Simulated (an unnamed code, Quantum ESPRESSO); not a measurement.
# Charging K(110), 4 layers, one monolayer of S on longbridge sites, part 3 of 6

Aim: potential against charge for K(110), 4 layers, one monolayer of S on longbridge sites facing a metal electrode, and the capacitance that follows.

Quantum ESPRESSO 7.5; plane-wave DFT, PBE, GBRV ultrasoft pseudopotentials; geometry by the unnamed code with PAW datasets.

So far. Step 2 (Relaxation with the unnamed code): The relaxation lowers the energy by 379 meV an atom. Held were the atoms numbered 1 and 2; the forces quoted are those on the free ones.

**5. Ground state**

File q2.in:

```
&control
  prefix = 'q2'
  outdir = './out'
  pseudo_dir = './pseudo'
  calculation = 'scf'
  tprnfor = .true.
/
&system
  ibrav = 0
  nat = 5
  ntyp = 2
  ecutwfc = 40
  ecutrho = 200
  occupations = 'smearing'
  smearing = 'mv'
  degauss = 0.02
  assume_isolated = 'esm'
  esm_bc = 'bc3'
  tot_charge = 0.0
/
&electrons
  conv_thr = 1e-08
  mixing_beta = 0.4
  electron_maxstep = 120
  mixing_mode = 'local-TF'
  startingpot = 'file'
/
ATOMIC_SPECIES
  K   39.0983  k_pbe_v1.4.uspp.F.UPF
  S   32.0600  s_pbe_v1.4.uspp.F.UPF
CELL_PARAMETERS angstrom
  3.69816846560000 -2.61500000000000 0.00000000000000
  3.69816846560000 2.61500000000000 0.00000000000000
  0.00000000000000 0.00000000000000 29.09450539680000
ATOMIC_POSITIONS crystal
  K   0.000000000000 0.000000000000 -0.157949091791
  K   0.500000000000 0.500000000000 -0.030840264391
  K   -0.000000000000 -0.000000000000 0.104822417221
  K   0.500000000000 0.500000000000 0.239497135576
  S   0.000000000000 0.000000000000 0.201155627552
K_POINTS automatic
  6 6 1 0 0 0
```

The run is started by

```sh
$ cp -r out/q1.save out/q2.save
$ OMP_NUM_THREADS=1 mpirun -n 4 pw.x -nk 2 -in q2.in > q2.out
```

What it wrote:

```text
[banner, memory and clock lines left out]
Program PWSCF v.7.5 starts
[...]
Message from routine setup:
[...]
number of electrons       =        42.00
     number of Kohn-Sham states=           25
     kinetic-energy cutoff     =      40.0000  Ry
     charge density cutoff     =     200.0000  Ry
[...]
number of k points=    13  Marzari-Vanderbilt smearing, width (Ry)=  0.0200
[...]
Dense  grid:   181459 G-vectors     FFT dimensions: (  40,  40, 250)
[...]
The initial density is read from file :
[...]
negative rho (up, down):  4.298E-05 0.000E+00
     Starting wfcs are   36 randomized atomic wfcs
[...]
negative rho (up, down):  3.225E-03 0.000E+00
[...]
estimated scf accuracy    <       3.44521335 Ry
[...]
negative rho (up, down):  2.807E-03 0.000E+00
[...]
estimated scf accuracy    <       0.04807594 Ry
[...]
negative rho (up, down):  2.110E-03 0.000E+00
[...]
estimated scf accuracy    <       0.01199275 Ry
[...]
negative rho (up, down):  8.202E-04 0.000E+00
[...]
estimated scf accuracy    <       0.00888839 Ry
[...]
negative rho (up, down):  7.972E-08 0.000E+00
[...]
estimated scf accuracy    <       0.00549100 Ry
[...]
negative rho (up, down):  3.159E-08 0.000E+00
[...]
estimated scf accuracy    <       0.00603586 Ry
[...]
estimated scf accuracy    <       0.00278503 Ry
[...]
estimated scf accuracy    <       0.00082653 Ry
[...]
estimated scf accuracy    <       0.00043738 Ry
[...]
estimated scf accuracy    <       0.00026483 Ry
[...]
negative rho (up, down):  4.586E-08 0.000E+00
[...]
estimated scf accuracy    <       0.00010397 Ry
[...]
estimated scf accuracy    <       0.00018948 Ry
[...]
negative rho (up, down):  1.158E-07 0.000E+00
[...]
estimated scf accuracy    <       0.00005421 Ry
[...]
negative rho (up, down):  2.591E-06 0.000E+00
[...]
estimated scf accuracy    <       0.00002704 Ry
[...]
negative rho (up, down):  9.279E-07 0.000E+00
[...]
estimated scf accuracy    <       0.00007274 Ry
[...]
negative rho (up, down):  6.936E-06 0.000E+00
[...]
estimated scf accuracy    <       0.00003755 Ry
[...]
negative rho (up, down):  1.661E-05 0.000E+00
[...]
estimated scf accuracy    <       0.00000853 Ry
[...]
negative rho (up, down):  1.621E-05 0.000E+00
[...]
estimated scf accuracy    <       0.00000439 Ry
[...]
negative rho (up, down):  2.575E-05 0.000E+00
[...]
estimated scf accuracy    <       0.00000320 Ry
[...]
negative rho (up, down):  3.466E-05 0.000E+00
[...]
estimated scf accuracy    <       0.00000196 Ry
[...]
negative rho (up, down):  3.099E-05 0.000E+00
[...]
estimated scf accuracy    <       0.00000035 Ry
[...]
negative rho (up, down):  3.423E-05 0.000E+00
[...]
estimated scf accuracy    <       0.00000010 Ry
[...]
negative rho (up, down):  5.020E-05 0.000E+00
[...]
estimated scf accuracy    <       0.00000013 Ry
[...]
negative rho (up, down):  4.920E-05 0.000E+00
[...]
estimated scf accuracy    <       0.00000007 Ry
[...]
negative rho (up, down):  4.711E-05 0.000E+00
[...]
estimated scf accuracy    <       0.00000001 Ry
[...]
negative rho (up, down):  5.287E-05 0.000E+00
[...]
estimated scf accuracy    <       0.00000005 Ry
[...]
negative rho (up, down):  5.215E-05 0.000E+00
[...]
estimated scf accuracy    <       0.00000002 Ry
[...]
negative rho (up, down):  5.358E-05 0.000E+00
[...]
estimated scf accuracy    <       0.00000001 Ry
[...]
negative rho (up, down):  5.127E-05 0.000E+00
[...]
estimated scf accuracy    <       0.00000002 Ry
[...]
negative rho (up, down):  5.823E-05 0.000E+00
[...]
the Fermi energy is    -2.6134 ev
!    total energy              =    -252.13645034 Ry
     estimated scf accuracy    <          6.3E-09 Ry
     smearing contrib. (-TS)   =       0.00186446 Ry
     internal energy E=F+TS    =    -252.13831480 Ry
[...]
one-electron contribution =  -12581.54691241 Ry
     hartree contribution      =    6289.18001531 Ry
     xc contribution           =     -44.46330959 Ry
     ewald contribution        =    6084.69189188 Ry
     convergence has been achieved in  30 iterations
     negative rho (up, down):  5.823E-05 0.000E+00
[...]
Total force =     0.001474     Total SCF correction =     0.000210
[...]
```

Numbers from this step:

```
Fermi energy                                                   : -2.613 eV
vacuum line at the lower end of the cell, over the Fermi level : 2.333 eV
slope of the potential above                                   : 2.01e-6 eV/Å
vacuum line at the upper end of the cell, over the Fermi level : 2.613 eV
```

The run needed 30 iterations to bring the estimated error under 1e-08 Ry.

The electrode's potential over the Fermi level goes from 0.787 to 2.613 eV, the far face's from 2.334 to 2.333 eV.

**6. Self-consistent run: charge 0.029 e**

q3.in is the input of step 5 with these lines changed:

```diff
@@ -1,3 +1,3 @@
 &control
-  prefix = 'q2'
+  prefix = 'q3'
   outdir = './out'
@@ -18,3 +18,3 @@
   esm_bc = 'bc3'
-  tot_charge = 0.0
+  tot_charge = 0.029
 /
```

The run is started by

```sh
$ cp -r out/q2.save out/q3.save
$ OMP_NUM_THREADS=1 mpirun -n 4 pw.x -nk 2 -in q3.in > q3.out
```

What it wrote:

```text
[banner, memory and clock lines left out]
Program PWSCF v.7.5 starts
[...]
Message from routine setup:
[...]
number of electrons       =        41.97
     number of Kohn-Sham states=           25
     kinetic-energy cutoff     =      40.0000  Ry
     charge density cutoff     =     200.0000  Ry
[...]
number of k points=    13  Marzari-Vanderbilt smearing, width (Ry)=  0.0200
[...]
Dense  grid:   181459 G-vectors     FFT dimensions: (  40,  40, 250)
[...]
The initial density is read from file :
[...]
negative rho (up, down):  5.819E-05 0.000E+00
     Starting wfcs are   36 randomized atomic wfcs
[...]
negative rho (up, down):  3.303E-03 0.000E+00
[...]
estimated scf accuracy    <       3.52819332 Ry
[...]
negative rho (up, down):  2.857E-03 0.000E+00
[...]
estimated scf accuracy    <       0.05139466 Ry
[...]
negative rho (up, down):  2.171E-03 0.000E+00
[...]
estimated scf accuracy    <       0.01120389 Ry
[...]
negative rho (up, down):  9.696E-04 0.000E+00
[...]
estimated scf accuracy    <       0.00880180 Ry
[...]
negative rho (up, down):  1.780E-07 0.000E+00
[...]
estimated scf accuracy    <       0.00486299 Ry
[...]
negative rho (up, down):  6.344E-08 0.000E+00
[...]
estimated scf accuracy    <       0.00420639 Ry
[...]
negative rho (up, down):  1.226E-08 0.000E+00
[...]
estimated scf accuracy    <       0.00216363 Ry
[...]
estimated scf accuracy    <       0.00036187 Ry
[...]
estimated scf accuracy    <       0.00021531 Ry
[...]
estimated scf accuracy    <       0.00018372 Ry
[...]
negative rho (up, down):  9.810E-08 0.000E+00
[...]
estimated scf accuracy    <       0.00006407 Ry
[...]
negative rho (up, down):  2.498E-08 0.000E+00
[...]
estimated scf accuracy    <       0.00020024 Ry
[...]
negative rho (up, down):  3.639E-07 0.000E+00
[...]
estimated scf accuracy    <       0.00008115 Ry
[...]
negative rho (up, down):  3.479E-06 0.000E+00
[...]
estimated scf accuracy    <       0.00002372 Ry
[...]
negative rho (up, down):  2.149E-06 0.000E+00
[...]
estimated scf accuracy    <       0.00006037 Ry
[...]
negative rho (up, down):  7.265E-06 0.000E+00
[...]
estimated scf accuracy    <       0.00002578 Ry
[...]
negative rho (up, down):  5.587E-06 0.000E+00
[...]
estimated scf accuracy    <       0.00000836 Ry
[...]
negative rho (up, down):  1.244E-05 0.000E+00
[...]
estimated scf accuracy    <       0.00000179 Ry
[...]
negative rho (up, down):  1.716E-05 0.000E+00
[...]
estimated scf accuracy    <       0.00000165 Ry
[...]
negative rho (up, down):  3.880E-05 0.000E+00
[...]
estimated scf accuracy    <       0.00000121 Ry
[...]
negative rho (up, down):  3.936E-05 0.000E+00
[...]
estimated scf accuracy    <       0.00000078 Ry
[...]
negative rho (up, down):  4.819E-05 0.000E+00
[...]
estimated scf accuracy    <       0.00000030 Ry
[...]
negative rho (up, down):  6.252E-05 0.000E+00
[...]
estimated scf accuracy    <       0.00000016 Ry
[...]
negative rho (up, down):  6.269E-05 0.000E+00
[...]
estimated scf accuracy    <       0.00000002 Ry
[...]
negative rho (up, down):  5.982E-05 0.000E+00
[...]
estimated scf accuracy    <       0.00000002 Ry
[...]
negative rho (up, down):  5.807E-05 0.000E+00
[...]
estimated scf accuracy    <       0.00000001 Ry
[...]
negative rho (up, down):  6.716E-05 0.000E+00
[...]
the Fermi energy is    -4.4974 ev
!    total energy              =    -252.12887717 Ry
     estimated scf accuracy    <          4.4E-09 Ry
     smearing contrib. (-TS)   =       0.00197543 Ry
     internal energy E=F+TS    =    -252.13085261 Ry
[...]
one-electron contribution =  -12575.79854507 Ry
     hartree contribution      =    6283.42757584 Ry
     xc contribution           =     -44.45177526 Ry
     ewald contribution        =    6084.69189188 Ry
     convergence has been achieved in  27 iterations
     negative rho (up, down):  6.716E-05 0.000E+00
[...]
Total force =     0.005187     Total SCF correction =     0.000134
[...]
```

This step gave:

* Fermi energy: -4.497 eV
* slope of the potential above: 0.2715 eV/Å
* vacuum line at the upper end of the cell, over the Fermi level: 4.498 eV

The electrode's potential over the Fermi level goes from 2.613 to 4.498 eV, the far face's from 2.333 to 2.333 eV.

**7. Ground state: charge 0.058 e**

q4.in is the input of step 6 with these lines changed:

```diff
@@ -1,3 +1,3 @@
 &control
-  prefix = 'q3'
+  prefix = 'q4'
   outdir = './out'
@@ -18,3 +18,3 @@
   esm_bc = 'bc3'
-  tot_charge = 0.029
+  tot_charge = 0.058
 /
```

The run is started by

```sh
$ cp -r out/q3.save out/q4.save
$ OMP_NUM_THREADS=1 mpirun -n 4 pw.x -nk 2 -in q4.in > q4.out
```

What it wrote:

```text
[banner, memory and clock lines left out]
Program PWSCF v.7.5 starts
[...]
Message from routine setup:
[...]
number of electrons       =        41.94
     number of Kohn-Sham states=           25
     kinetic-energy cutoff     =      40.0000  Ry
     charge density cutoff     =     200.0000  Ry
[...]
number of k points=    13  Marzari-Vanderbilt smearing, width (Ry)=  0.0200
[...]
Dense  grid:   181459 G-vectors     FFT dimensions: (  40,  40, 250)
[...]
The initial density is read from file :
[...]
negative rho (up, down):  6.711E-05 0.000E+00
     Starting wfcs are   36 randomized atomic wfcs
[...]
negative rho (up, down):  3.371E-03 0.000E+00
[...]
estimated scf accuracy    <       3.60665559 Ry
[...]
negative rho (up, down):  2.875E-03 0.000E+00
[...]
estimated scf accuracy    <       0.05907390 Ry
[...]
negative rho (up, down):  2.175E-03 0.000E+00
[...]
estimated scf accuracy    <       0.01025614 Ry
[...]
negative rho (up, down):  1.136E-03 0.000E+00
[...]
estimated scf accuracy    <       0.00896289 Ry
[...]
negative rho (up, down):  2.921E-07 0.000E+00
[...]
estimated scf accuracy    <       0.00389470 Ry
[...]
negative rho (up, down):  9.300E-08 0.000E+00
[...]
estimated scf accuracy    <       0.00271557 Ry
[...]
negative rho (up, down):  1.414E-08 0.000E+00
[...]
estimated scf accuracy    <       0.00167271 Ry
[...]
negative rho (up, down):  2.043E-08 0.000E+00
[...]
estimated scf accuracy    <       0.00024812 Ry
[...]
negative rho (up, down):  1.499E-08 0.000E+00
[...]
estimated scf accuracy    <       0.00017452 Ry
[...]
estimated scf accuracy    <       0.00017418 Ry
[...]
negative rho (up, down):  6.098E-06 0.000E+00
[...]
estimated scf accuracy    <       0.00011472 Ry
[...]
negative rho (up, down):  4.341E-06 0.000E+00
[...]
estimated scf accuracy    <       0.00014409 Ry
[...]
negative rho (up, down):  7.045E-05 0.000E+00
[...]
estimated scf accuracy    <       0.00000209 Ry
[...]
negative rho (up, down):  1.125E-04 0.000E+00
[...]
estimated scf accuracy    <       0.00000072 Ry
[...]
negative rho (up, down):  1.081E-04 0.000E+00
[...]
estimated scf accuracy    <       0.00000030 Ry
[...]
negative rho (up, down):  1.056E-04 0.000E+00
[...]
estimated scf accuracy    <       0.00000014 Ry
[...]
negative rho (up, down):  7.698E-05 0.000E+00
[...]
estimated scf accuracy    <       0.00000007 Ry
[...]
negative rho (up, down):  8.123E-05 0.000E+00
[...]
estimated scf accuracy    <       0.00000004 Ry
[...]
negative rho (up, down):  6.927E-05 0.000E+00
[...]
estimated scf accuracy    <       0.00000006 Ry
[...]
negative rho (up, down):  7.286E-05 0.000E+00
[...]
estimated scf accuracy    <       0.00000001 Ry
[...]
negative rho (up, down):  7.220E-05 0.000E+00
[...]
estimated scf accuracy    <       0.00000001 Ry
[...]
negative rho (up, down):  7.360E-05 0.000E+00
[...]
the Fermi energy is    -6.4153 ev
!    total energy              =    -252.11725220 Ry
     estimated scf accuracy    <          3.0E-09 Ry
     smearing contrib. (-TS)   =       0.00210247 Ry
     internal energy E=F+TS    =    -252.11935467 Ry
[...]
one-electron contribution =  -12569.94797076 Ry
     hartree contribution      =    6277.57600561 Ry
     xc contribution           =     -44.43928140 Ry
     ewald contribution        =    6084.69189188 Ry
     convergence has been achieved in  46 iterations
     negative rho (up, down):  7.360E-05 0.000E+00
[...]
Total force =     0.009365     Total SCF correction =     0.000192
[...]
```

This step gave:

```
Fermi energy                                                   : -6.415 eV
slope of the potential above                                   : 0.5429 eV/Å
vacuum line at the upper end of the cell, over the Fermi level : 6.416 eV
```

The electrode's potential over the Fermi level goes from 4.498 to 6.416 eV, the far face's from 2.333 to 2.333 eV.

**8. Self-consistent run: charge 0.116 e**

q5.in is the input of step 7 with these lines changed:

```diff
@@ -1,3 +1,3 @@
 &control
-  prefix = 'q4'
+  prefix = 'q5'
   outdir = './out'
@@ -18,3 +18,3 @@
   esm_bc = 'bc3'
-  tot_charge = 0.058
+  tot_charge = 0.116
 /
```

The run is started by

```sh
$ cp -r out/q4.save out/q5.save
$ OMP_NUM_THREADS=1 mpirun -n 4 pw.x -nk 2 -in q5.in > q5.out
```

What it wrote:

```text
[banner, memory and clock lines left out]
Program PWSCF v.7.5 starts
[...]
Message from routine setup:
[...]
number of electrons       =        41.88
     number of Kohn-Sham states=           25
     kinetic-energy cutoff     =      40.0000  Ry
     charge density cutoff     =     200.0000  Ry
[...]
number of k points=    13  Marzari-Vanderbilt smearing, width (Ry)=  0.0200
[...]
Dense  grid:   181459 G-vectors     FFT dimensions: (  40,  40, 250)
[...]
The initial density is read from file :
[...]
negative rho (up, down):  7.350E-05 0.000E+00
     Starting wfcs are   36 randomized atomic wfcs
[...]
negative rho (up, down):  1.366E-02 0.000E+00
[...]
estimated scf accuracy    <      20.94932885 Ry
[...]
negative rho (up, down):  1.116E-02 0.000E+00
[...]
estimated scf accuracy    <       0.38263355 Ry
[...]
negative rho (up, down):  5.629E-03 0.000E+00
[...]
estimated scf accuracy    <       0.21284162 Ry
[...]
negative rho (up, down):  5.636E-03 0.000E+00
[...]
estimated scf accuracy    <       1.14972979 Ry
[...]
negative rho (up, down):  5.202E-03 0.000E+00
[...]
estimated scf accuracy    <       1.48794188 Ry
[...]
negative rho (up, down):  1.259E-03 0.000E+00
[...]
estimated scf accuracy    <       1.37399946 Ry
[...]
negative rho (up, down):  2.430E-06 0.000E+00
[...]
estimated scf accuracy    <       1.02460881 Ry
[...]
negative rho (up, down):  9.571E-06 0.000E+00
[...]
estimated scf accuracy    <       0.26891084 Ry
[...]
negative rho (up, down):  6.173E-06 0.000E+00
[...]
estimated scf accuracy    <       0.17792173 Ry
[...]
negative rho (up, down):  1.593E-07 0.000E+00
[...]
estimated scf accuracy    <       0.00473525 Ry
[...]
negative rho (up, down):  1.142E-06 0.000E+00
[...]
estimated scf accuracy    <       0.01353672 Ry
[...]
negative rho (up, down):  3.179E-06 0.000E+00
[...]
estimated scf accuracy    <       0.01335588 Ry
[...]
negative rho (up, down):  8.093E-06 0.000E+00
[...]
estimated scf accuracy    <       0.00000610 Ry
[...]
negative rho (up, down):  4.613E-05 0.000E+00
[...]
estimated scf accuracy    <       0.00000267 Ry
[...]
negative rho (up, down):  8.573E-05 0.000E+00
[...]
estimated scf accuracy    <       0.00000085 Ry
[...]
negative rho (up, down):  8.883E-05 0.000E+00
[...]
estimated scf accuracy    <       0.00000078 Ry
[...]
negative rho (up, down):  8.804E-05 0.000E+00
[...]
estimated scf accuracy    <       0.00000046 Ry
[...]
negative rho (up, down):  8.068E-05 0.000E+00
[...]
estimated scf accuracy    <       0.00000009 Ry
[...]
negative rho (up, down):  7.572E-05 0.000E+00
[...]
estimated scf accuracy    <       0.00000008 Ry
[...]
negative rho (up, down):  8.677E-05 0.000E+00
[...]
estimated scf accuracy    <       0.00000003 Ry
[...]
negative rho (up, down):  8.963E-05 0.000E+00
[...]
estimated scf accuracy    <       0.00000001 Ry
[...]
negative rho (up, down):  8.309E-05 0.000E+00
[...]
the Fermi energy is   -10.3218 ev
!    total energy              =    -252.08160236 Ry
     estimated scf accuracy    <          7.2E-09 Ry
     smearing contrib. (-TS)   =       0.00232979 Ry
     internal energy E=F+TS    =    -252.08393215 Ry
[...]
one-electron contribution =  -12558.03108871 Ry
     hartree contribution      =    6265.66762549 Ry
     xc contribution           =     -44.41236080 Ry
     ewald contribution        =    6084.69189188 Ry
     convergence has been achieved in  46 iterations
     negative rho (up, down):  8.309E-05 0.000E+00
[...]
Total force =     0.018318     Total SCF correction =     0.000220
[...]
```

This step gave:

| Quantity | Value |
| --- | --- |
| Fermi energy | -10.32 eV |
| vacuum line at the lower end of the cell, over the Fermi level | 2.330 eV |
| slope of the potential above | 1.086 eV/Å |
| vacuum line at the upper end of the cell, over the Fermi level | 10.32 eV |

The electrode's potential over the Fermi level goes from 6.416 to 10.322 eV, the far face's from 2.333 to 2.330 eV.

Gauss's law asks for a slope of 180.95 q/A = 1.085 eV/Å in the gap; the run gives 1.086.

Each curve counts from the Fermi level of its own run.

The potential energy (potential at -0.029 e) oscillates, so the rows of the table below give means over windows of 1 Å about each position, cut where the curve ends. Its maxima inside the range that stand out by 2 % of the span (Å: eV): -2.8: 1.75, 1.1: 1.92, 4.8: 4.29, 6.4: -2.31, 8.6: 2.24. Its minima: -4.7: -7.84, -0.9: -7.85, 3.0: -7.7, 5.9: -3.42, 7.0: -5.21.

The runs together. The potential energy by z; means over each step:

| z (Å) | potential at -0.029 e (eV) | potential at 0 e (eV) | potential at 0.029 e (eV) | potential at 0.058 e (eV) | potential at 0.116 e (eV) |
| --- | --- | --- | --- | --- | --- |
| -14 | 2.33 | 2.33 | 2.33 | 2.33 | 2.33 |
| -13 | 2.33 | 2.33 | 2.33 | 2.33 | 2.33 |
| -12 | 2.33 | 2.33 | 2.33 | 2.33 | 2.33 |
| -11 | 2.33 | 2.33 | 2.33 | 2.33 | 2.33 |
| -10 | 2.33 | 2.33 | 2.33 | 2.33 | 2.33 |
| -9 | 2.32 | 2.32 | 2.32 | 2.32 | 2.32 |
| -8 | 2.27 | 2.27 | 2.27 | 2.27 | 2.27 |
| -7 | 2.03 | 2.03 | 2.03 | 2.03 | 2.02 |
| -6 | 1.03 | 1.03 | 1.03 | 1.03 | 1.03 |
| -5 | -4.40 | -4.40 | -4.40 | -4.40 | -4.41 |
| -4 | -2.68 | -2.68 | -2.68 | -2.68 | -2.69 |
| -3 | 1.53 | 1.53 | 1.52 | 1.53 | 1.52 |
| -2 | 0.468 | 0.468 | 0.468 | 0.470 | 0.468 |
| -1 | -5.91 | -5.91 | -5.91 | -5.91 | -5.91 |
| 0 | -0.418 | -0.421 | -0.423 | -0.425 | -0.432 |
| 1 | 1.80 | 1.80 | 1.80 | 1.79 | 1.79 |
| 2 | 0.228 | 0.228 | 0.230 | 0.232 | 0.234 |
| 3 | -5.79 | -5.79 | -5.78 | -5.77 | -5.76 |
| 4 | 1.27 | 1.29 | 1.30 | 1.32 | 1.34 |
| 5 | 3.12 | 3.13 | 3.14 | 3.15 | 3.16 |
| 6 | -2.59 | -2.58 | -2.57 | -2.56 | -2.54 |
| 7 | -3.70 | -3.66 | -3.60 | -3.54 | -3.40 |
| 8 | 1.57 | 1.72 | 1.90 | 2.09 | 2.52 |
| 9 | 2.20 | 2.56 | 2.95 | 3.38 | 4.28 |
| 10 | 2.00 | 2.61 | 3.26 | 3.95 | 5.39 |
| 11 | 1.75 | 2.61 | 3.53 | 4.49 | 6.47 |
| 12 | 1.48 | 2.61 | 3.81 | 5.03 | 7.56 |
| 13 | 1.21 | 2.61 | 4.08 | 5.57 | 8.64 |
| 14 | 0.945 | 2.61 | 4.34 | 6.10 | 9.69 |

(Continued in part 4 of 6.)

[Logs are printed without paths, hosts, clocks, repeated set-up lines and the standing remarks that a program may print on its own settings, such as how far it seeks lower states.]

[Hosts, paths, dates, database ids (printed as entryN), source tags and the programs' standing remarks are cut or masked in the printed files.]

[Maps of the electrostatic potential energy from the unnamed code leave out the sawtooth potential of an applied field or a dipole correction, so their vacuum need not be flat; planar profiles and work functions include it.]
